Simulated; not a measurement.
Computed with DFT PBE, scalar-relativistic, plane waves, PAW. All cells share a 420 eV cutoff and Γ-centred k meshes spaced at most about 0.3 Å⁻¹ (about 0.25 or finer for metals, 2π included). No spin polarisation.

These are static total energies at zero pressure.

Question: Order these relaxed structures of CaZr₃N₂ by energy, lowest first, with the energy over the lowest of them.
A.

```
CELL_PARAMETERS angstrom
7.08769 0.00000 0.00000
-3.54385 6.13812 0.00000
0.00000 0.00000 3.28819
ATOMIC_POSITIONS crystal
Ca 0.00000 0.00000 0.00000
Zr 0.50000 0.00000 0.00000
Zr 0.00000 0.50000 0.00000
Zr 0.50000 0.50000 0.00000
N 0.33333 0.66667 0.00000
N 0.66667 0.33333 0.00000
```

B.

```
CELL_PARAMETERS angstrom
6.13521 0.00000 0.00000
-3.06760 5.31325 0.00000
0.00000 0.00000 3.12771
ATOMIC_POSITIONS crystal
Ca 0.00000 0.00000 0.00000
Zr 0.50000 0.00000 0.50000
Zr 0.50000 0.50000 0.50000
Zr 0.00000 0.50000 0.50000
N 0.33333 0.66667 0.00000
N 0.66667 0.33333 0.00000
```

C.

```
CELL_PARAMETERS angstrom
3.57583 0.00000 0.00000
0.00000 3.57583 0.00000
0.00000 0.00000 7.01864
ATOMIC_POSITIONS crystal
Ca 0.00000 0.00000 0.00000
Zr 0.50000 0.50000 0.00000
Zr 0.00000 0.50000 0.37028
Zr 0.50000 0.00000 0.62972
N 0.00000 0.50000 0.71512
N 0.50000 0.00000 0.28488
```

D.

```
CELL_PARAMETERS angstrom
3.55159 2.05051 2.83066
-3.55159 2.05051 2.83066
0.00000 -4.10103 2.83066
ATOMIC_POSITIONS crystal
Ca 0.00000 0.00000 0.00000
Zr 0.50000 0.50000 0.00000
Zr 0.00000 0.50000 0.50000
Zr 0.50000 0.00000 0.50000
N 0.71732 0.71732 0.71732
N 0.28268 0.28268 0.28268
```

E.

```
CELL_PARAMETERS angstrom
2.94321 0.00000 0.00000
0.00000 2.94321 0.00000
0.00000 0.00000 11.52214
ATOMIC_POSITIONS crystal
Ca 0.50000 0.50000 0.50000
Zr 0.00000 0.00000 0.00000
Zr 0.00000 0.00000 0.76374
Zr 0.00000 0.00000 0.23627
N 0.50000 0.50000 0.86788
N 0.50000 0.50000 0.13212
```

Answer: B (0 meV/atom), D (120 meV/atom), E (380 meV/atom), A (519 meV/atom), C (796 meV/atom). Forms: B P6/mmm; D R-3m; E P4/mmm; A P6/mmm; C P-4m2. Counting N atoms around Ca and Zr (those within 1.25 times the shortest such distance or 1.15 times the sum of covalent radii, 1.27 where that leaves under three; a plus sign parts nearer from farther groups; the shortest distance is added where it exceeds 1.18 times the sum of covalent radii; a slash parts the counts of unlike sites): B has Ca 6 from 3.5 Å, Zr 4; D has Ca 2, Zr 2; E has Ca 2+8 from 4.2 Å, Zr 4/8; A has Ca 6 from 4.1 Å, Zr 2; C has Ca 4, Zr 4/5. All come from invented guesses.

Cells relaxed within their symmetry can be saddle points. Some structure types and database cells were kept out of the candidates from the start, so a known form may be missing.
